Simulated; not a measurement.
# Pressure against volume in Ta2Nb3B

It was reached by relaxing an invented guess, and it needn't be the stable form of this composition.

Computed with DFT PBE, scalar-relativistic, plane waves, PAW. Plane waves to 420 eV, a 14×14×14 mesh through Γ for the 6-atom cell and 0.10 eV Gaussian smearing; no spin polarisation.

```cif
data_structure
_symmetry_space_group_name_H-M 'I4/mmm'
_symmetry_Int_Tables_number 139
_cell_length_a 3.2730
_cell_length_b 3.2730
_cell_length_c 18.7421
_cell_angle_alpha 90.000
_cell_angle_beta 90.000
_cell_angle_gamma 90.000
_cell_volume 200.78
loop_
_atom_site_label
_atom_site_type_symbol
_atom_site_symmetry_multiplicity
_atom_site_Wyckoff_symbol
_atom_site_fract_x
_atom_site_fract_y
_atom_site_fract_z
_atom_site_occupancy
Ta1 Ta 4 e 0.50000 0.50000 0.29351 1
Nb1 Nb 4 e 0.50000 0.50000 0.11781 1
Nb2 Nb 2 a 0.00000 0.00000 0.00000 1
B1 B 2 b 0.50000 0.50000 0.00000 1
```

The cell was set to several volumes, with shape and atoms relaxed at each where symmetry leaves them free. Pressure is positive in compression, and energies count from the lowest row. No row has a gap on its mesh.

| row | V (Å³/atom) | P (GPa) | ΔE (meV/atom) |
| --- | --- | --- | --- |
| 1 | 14.724 | 30.66 | 173.0 |
| 2 | 15.226 | ? | ? |
| 3 | 15.728 | 13.09 | 38.8 |
| 4 | 16.229 | 6.06 | 9.1 |
| 5 | 16.731 | -0.01 | 0.0 |
| 6 | 17.233 | -5.25 | 8.5 |
| 7 | 17.735 | -9.79 | 32.4 |
| 8 | 18.405 | -14.91 | 84.4 |

**Question.** Find B = −V·ΔP/ΔV from rows 4 and 6 and from rows 1 and 3, and from the two its slope B′ and its value B0 at zero pressure.

**Answer.** Rows 4 and 6 give −(16.229 + 17.233)/2 × (-5.25 − (6.06))/(17.233 − 16.229) = 188.5 GPa at a mean pressure of 0.40 GPa. Rows 1 and 3 give −(14.724 + 15.728)/2 × (13.09 − (30.66))/(15.728 − 14.724) = 266.5 GPa at a mean pressure of 21.88 GPa. So B′ = (266.5 − 188.5)/(21.88 − (0.40)) = 3.63 and B0 = 188.5 − 3.63 × (0.40) = 187.0 GPa. A third-order Birch–Murnaghan fit to all the energies gives B0 = 187.9 GPa and B′ = 3.9.

**Question.** Estimate the pressure and energy of row 2.

**Answer.** From row 5, V0 = 16.731 × (1 + (-0.01)/187.0) = 16.730 Å³/atom. Murnaghan's form P = (B0/B′)·[(V0/V)^B′ − 1] gives (187.0/3.63) × [(16.730/15.226)^3.63 − 1] = 21.00 GPa; the computed pressure is 21.23 GPa, so the estimate is off by -0.23 GPa. The work of compression from row 3, with the mean of the two pressures, gives ΔE = 38.8 + (21.00 + 13.09)/2 × (15.728 − 15.226)/160.2 × 1000 = 92.2 meV/atom (1 eV/Å³ = 160.2 GPa); the computed value is 92.2 meV/atom.

These runs have no spin–orbit coupling, which can matter for Ta. All volumes keep the k mesh of the relaxed cell. A later test with randomly moved atoms came back to the same energy, though modes that don't fit the test's cell weren't probed.

Wall time of the runs with 6 atoms in the input, where recorded: PBE cell relaxation (2 runs), 25 s to 2.4 min each; PBE fixed-volume relaxation (7 runs), 91 s to 1.9 min each. They ran on one thread of Intel Xeon 6975P-C (Granite Rapids). Launch command: `dft run input.yaml --threads 1 --pin off --max-ram 2560MiB --backend cpu --events-out ev --progress --plain --runs-dir out`. The times give a sense of scale, and aren't a controlled comparison. The hosts were shared, so the times are rough. The program was a development build.
